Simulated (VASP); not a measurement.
# SiGe (distorted wurtzite), LDA single-point calculation: the unnamed code's output and VASP's

```
Ge Si
1.0
     3.85980    0.01880    0.08670
    -1.91370    3.44060   -0.04060
     0.14310    0.00530    6.73610
Ge Si
2 2
Cartesian
  0.1148 2.3687 6.7277
  1.9719 1.1204 3.4216
  0.0860 2.3001 2.5351
  2.0458 1.1435 5.9050
```

The unnamed code printed

```
SCF 1 converged in 8 iterations: F = -9648.357056 eV  dr2 = 5.31e-8
  greatest PAW one-centre occupation: 0.998 electrons in one spin orbital (limit 2), on the Ge atom at site 0 (counted from 0), in its partial waves of l = 2
SCF converged after 8 iterations
Free energy (F): -9648.357056 eV
Harris-Foulkes:  -9648.357056 eV  (|F-HF|=1.16e-7)
Internal energy: -9648.356583 eV  (E = F + TS)
E sigma→0 (E₀):  -9648.356819 eV
Entropy (-TS):   -0.000473 eV (-0.118 meV/atom)
Fermi energy:    6.993382 eV
--- Per-component energies (eV) ---
  E_band       = -332.777412
  E_kinetic    = 301.711023
  E_local      = -5388.040675  (includes V_loc(G=0)·N_el)
  E_nonlocal   = 896.731643
  E_hartree    = 2360.200399
  E_xc         = -258.564976
  E_vxc        = -222.699198  (∫ρ·V_xc dr)
  E_paw        = -4855.235703  (= ΣΔE_a)
  E_vpaw       = -640.898148  (= ΣTr[D̂ρ^β])
  E_aug_tail   = 0.000550  (compensation charges beyond the density's cutoff)
  E_ewald      = -2709.144157
  E_core_change = 3.985314  (= ΣΔE_core)
  E_smearing   = -0.000473  (= −TS)
  E_closure    = 0.000000  (closes the sum)
  Σ components = -9648.357056   (vs F -9648.357056, Δ=0.00e0)
--- Forces (eV/Å), atoms counted from 1 ---
  atom   1  Ge     0.02997461    -0.70060049     0.25998475
  atom   2  Ge     0.41619114     0.17169921     0.07679844
  atom   3  Si    -0.44989471    -0.12457078    -0.38002376
  atom   4  Si     0.00372048     0.65347910     0.04324471
  max |Σ_I F_I| component: 8.47e-6 eV/Å
--- Stress (GPa, compression-positive) ---
       -2.401788      -0.881505      -1.315692
       -0.881505      -4.201690      -0.514186
       -1.315692      -0.514186      -9.543248
  P = ⅓ Tr σ = -5.3822 GPa (-53.822 kbar)
--- Band table (eV; the first three rows and the last of 76) ---
  k-point 0: bands = ["-17.8183", "-17.8129", "-17.8094", "-17.7905", "-17.7882", "-17.7772", "-17.7748", "-17.7676", "-17.7520", "-17.7478", "-5.4363", "-3.6436", "-0.3201", "5.2888", "5.8203", "6.4125", "6.5959", "7.1905", "7.3488", "7.4017", "9.0134", "9.2328", "9.2806"]
  k-point 1: bands = ["-17.8182", "-17.8129", "-17.8094", "-17.7905", "-17.7882", "-17.7772", "-17.7748", "-17.7676", "-17.7520", "-17.7478", "-5.2666", "-4.0747", "0.4696", "4.4169", "5.4267", "5.9567", "6.3085", "6.8709", "7.5730", "8.6836", "9.2455", "9.4895", "9.7939"]
  k-point 2: bands = ["-17.8182", "-17.8129", "-17.8094", "-17.7906", "-17.7881", "-17.7772", "-17.7748", "-17.7676", "-17.7520", "-17.7478", "-4.8351", "-4.7112", "2.1415", "2.3092", "5.7627", "5.8588", "6.2285", "6.4735", "8.0198", "8.1302", "9.8227", "9.8898", "10.1594"]
  k-point 75: bands = ["-17.8166", "-17.8121", "-17.8064", "-17.7927", "-17.7833", "-17.7773", "-17.7707", "-17.7680", "-17.7507", "-17.7440", "-2.8305", "-2.7125", "-0.6551", "-0.3979", "4.0983", "4.3453", "4.4219", "4.4930", "7.1097", "7.3643", "8.3980", "8.8266", "12.2641"]
```

Datasets and cutoffs are each program's own. VASP's cell holds 36 valence electrons and the unnamed code's 36. LDA means the Perdew–Zunger form with relativistic exchange in VASP and the Perdew–Wang form in the unnamed code. The unnamed code's stress includes a Pulay correction; VASP's doesn't.

Question: What does VASP give for the same cell and level of theory?

Answer: gap between bands v and c on the k mesh -0.19 eV (bands overlap: a metal); least direct gap on the k mesh 0.18 eV; pressure -5.4 GPa; largest force 0.75 eV/Å.

From OUTCAR

```
k-points           NKPTS =     76   k-points in BZ     NKDIM =     76   number of bands    NBANDS=     26

   NELECT =      36.0000    total number of electrons

   dimension x,y,z NGX =    30 NGY =   30 NGZ =   50
   dimension x,y,z NGXF=    60 NGYF=   60 NGZF=  100

  energy-cutoff  :      520.00
  volume of cell :       89.66
      direct lattice vectors                 reciprocal lattice vectors
     3.859800000  0.018800000  0.086700000     0.258506666  0.143718146 -0.005604728
    -1.913700000  3.440600000 -0.040600000    -0.001407384  0.289861839 -0.000198167
     0.143100000  0.005300000  6.736100000    -0.003335709 -0.000102726  0.148524797

 k-points in reciprocal lattice and weights: KPOINTS created by Atomic Simulation Env
   0.00000000  0.00000000  0.00000000       0.007
   0.16666667  0.00000000  0.00000000       0.014
   0.33333333  0.00000000 -0.00000000       0.014
   0.50000000  0.00000000  0.00000000       0.007
   0.00000000  0.16666667  0.00000000       0.014
   0.16666667  0.16666667 -0.00000000       0.014
   0.33333333  0.16666667  0.00000000       0.014
   0.50000000  0.16666667  0.00000000       0.014
   ...

 E-fermi :   5.0867

 k-point     1 :       0.0000    0.0000    0.0000
  band No.  band energies     occupation
      1     -19.7500      2.00000
      2     -19.7443      2.00000
      3     -19.7413      2.00000
      4     -19.7219      2.00000
      5     -19.7192      2.00000
      6     -19.7098      2.00000
      7     -19.7073      2.00000
      8     -19.7007      2.00000
      9     -19.6843      2.00000
     10     -19.6798      2.00000
     11      -7.3369      2.00000
     12      -5.5411      2.00000
     13      -2.2290      2.00000
     14       3.3765      2.00000
     15       3.9080      2.00000
     16       4.4993      2.00000
     17       4.6847      2.00000
     18       5.2796      0.00013
     19       5.4639      0.00000
     20       5.5060      0.00000
     21       7.0996      0.00000
     22       7.3232      0.00000
     23       7.3733      0.00000
     24       8.9511      0.00000
     25       9.2914      0.00000
     26      11.3762      0.00000

 k-point     2 :       0.1667    0.0000    0.0000
  band No.  band energies     occupation
      1     -19.7492      2.00000
      2     -19.7434      2.00000
      3     -19.7416      2.00000
      4     -19.7217      2.00000
      5     -19.7188      2.00000
      6     -19.7089      2.00000
      7     -19.7063      2.00000
      8     -19.7010      2.00000
      9     -19.6848      2.00000
     10     -19.6788      2.00000
     11      -7.0311      2.00000
     12      -5.2351      2.00000
     13      -2.1188      2.00000
     14       1.7791      2.00000
     15       2.6739      2.00000
     16       2.9959      2.00000
     17       4.0898      2.00000
     18       4.4064      2.00000
     19       6.0780      0.00000
     20       6.3230      0.00000
     21       7.7490      0.00000
     22       7.9244      0.00000
     23       8.2440      0.00000
     24       9.7016      0.00000
     25      10.2398      0.00000
     26      10.5578      0.00000

 k-point     3 :       0.3333    0.0000   -0.0000
  band No.  band energies     occupation
      1     -19.7488      2.00000
      2     -19.7420      2.00000
      3     -19.7414      2.00000
      4     -19.7217      2.00000
      5     -19.7170      2.00000
      6     -19.7084      2.00000
      7     -19.7041      2.00000
      8     -19.7011      2.00000
      9     -19.6857      2.00000
     10     -19.6764      2.00000
     11      -6.1724      2.00000
     12      -4.3952      2.00000
     13      -2.4171      2.00000
     14       0.1383      2.00000
     15       0.3386      2.00000
     16       2.2628      2.00000
     17       3.0730      2.00000
     18       3.6290      2.00000
     19       5.6195      0.00000
     20       6.5792      0.00000
     21       7.6767      0.00000
     22       8.2603      0.00000
     23       8.4445      0.00000
     24      10.9614      0.00000
     25      11.4275      0.00000
     26      11.8877      0.00000

 ...

  Total       -1.3196830     -2.3267137     -5.3353161     -0.4958026     -0.2891717     -0.7376035
  in kB      -23.5833343    -41.5794309    -95.3445205     -8.8602182     -5.1676290    -13.1813094
  external PRESSURE =     -53.5024286 kB  Pullay stress =       0.0000000 kB

 POSITION                                       TOTAL-FORCE (eV/Angst)
 -----------------------------------------------------------------------------------
      0.11482      2.36870      6.72767         0.028753     -0.701372      0.261886
      1.97194      1.12037      3.42160         0.416846      0.170895      0.079227
      0.08602      2.30014      2.53509        -0.450433     -0.124059     -0.382755
      2.04582      1.14347      5.90502         0.004834      0.654536      0.041642
 -----------------------------------------------------------------------------------
    total drift:                               -0.001449     -0.000396     -0.000453

  FREE ENERGIE OF THE ION-ELECTRON SYSTEM (eV)
  ---------------------------------------------------
  free  energy   TOTEN  =       -21.9380613220 eV

  energy  without entropy=      -21.9375905156  energy(sigma->0) =      -21.93782592
```

Run time: the LDA single point behind this (4 atoms in its input) took 2.6 min (wall time) on one MPI rank of Intel Xeon Platinum 8488C. Launch command: `mpirun -np 1 vasp_std`. The host was shared with other jobs, which can slow a run.
